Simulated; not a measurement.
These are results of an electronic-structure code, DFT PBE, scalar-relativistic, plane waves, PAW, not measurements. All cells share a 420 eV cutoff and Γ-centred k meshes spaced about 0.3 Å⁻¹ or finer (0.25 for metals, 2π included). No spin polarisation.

Temperature and zero-point effects are left out.

Two forms of Ca5SiN2 were relaxed alike.

A.

```yaml
crystal:
  lattice:
    - [-3.50688, 3.50688, 6.59478]
    - [3.50688, -3.50688, 6.59478]
    - [3.50688, 3.50688, -6.59478]
  atoms:
    - { symbol: Ca, position: [0.46319, 0.96318, 0.18563] }
    - { symbol: Ca, position: [0.77756, 0.27756, 0.81437] }
    - { symbol: Ca, position: [0.53682, 0.03682, 0.81437] }
    - { symbol: Ca, position: [0.22244, 0.72244, 0.18563] }
    - { symbol: Ca, position: [0.27756, 0.46319, 0.50000] }
    - { symbol: Ca, position: [0.72244, 0.53682, 0.50000] }
    - { symbol: Ca, position: [0.03682, 0.22244, 0.50000] }
    - { symbol: Ca, position: [0.96318, 0.77756, 0.50000] }
    - { symbol: Ca, position: [0.00000, 0.00000, 0.00000] }
    - { symbol: Ca, position: [0.50000, 0.50000, 0.00000] }
    - { symbol: Si, position: [0.75000, 0.75000, 0.00000] }
    - { symbol: Si, position: [0.25000, 0.25000, 0.00000] }
    - { symbol: N, position: [0.66938, 0.83062, 0.50000] }
    - { symbol: N, position: [0.33062, 0.16938, 0.50000] }
    - { symbol: N, position: [0.16938, 0.66938, 0.83876] }
    - { symbol: N, position: [0.83062, 0.33062, 0.16124] }
```

B.

```yaml
crystal:
  lattice:
    - [-2.38795, 2.38795, 7.77727]
    - [2.38795, -2.38795, 7.77727]
    - [2.38795, 2.38795, -7.77727]
  atoms:
    - { symbol: Ca, position: [0.50000, 0.50000, 0.00000] }
    - { symbol: Ca, position: [0.14200, 0.64200, 0.50000] }
    - { symbol: Ca, position: [0.64200, 0.14200, 0.50000] }
    - { symbol: Ca, position: [0.85800, 0.35800, 0.50000] }
    - { symbol: Ca, position: [0.35800, 0.85800, 0.50000] }
    - { symbol: Si, position: [0.00000, 0.00000, 0.00000] }
    - { symbol: N, position: [0.34319, 0.34319, 0.00000] }
    - { symbol: N, position: [0.65681, 0.65681, 0.00000] }
```

Question: Which would you expect to be lower, and how large is the difference?

Answer: A is lower, by 73 meV/atom. A has space group I4/mcm (No. 140), 20.3 Å³/atom and a gap of 0.09 eV on its mesh; B has space group I4/mmm (No. 139), 22.2 Å³/atom and a gap of 0.43 eV. Counting Ca or Si atoms around N (for each partner element, those within 1.25 times its shortest distance or 1.15 times the sum of covalent radii, where it is the nearest in units of that sum or under 1.3), A has N 8 and B has N 5. The denser one is the lower, and pressure would at first widen the difference. Both come from trial cells of a structure search, whose lowest cell (Cmmm, 21.8 Å³/atom) lies 68 meV/atom below the lower of the two.

Kohn–Sham gaps at this level usually fall short of measured ones. Small gaps are read on the mesh alone, and bands can cross between its points. Cells relaxed within their symmetry can be saddle points. Some types were kept out of the candidates beforehand, so the set may lack a known form.

Cost: 3 of the runs behind this (PBE cell relaxation; inputs of 8 to 16 atoms) took 2.9 to 10 min of wall time each, on one thread of Arm Neoverse V2. Launch command: `dft run input.yaml --threads 1 --pin off --max-ram 2560MiB --backend cpu --events-out ev --progress --plain --runs-dir out`. The hosts were shared, and the program was a development build.
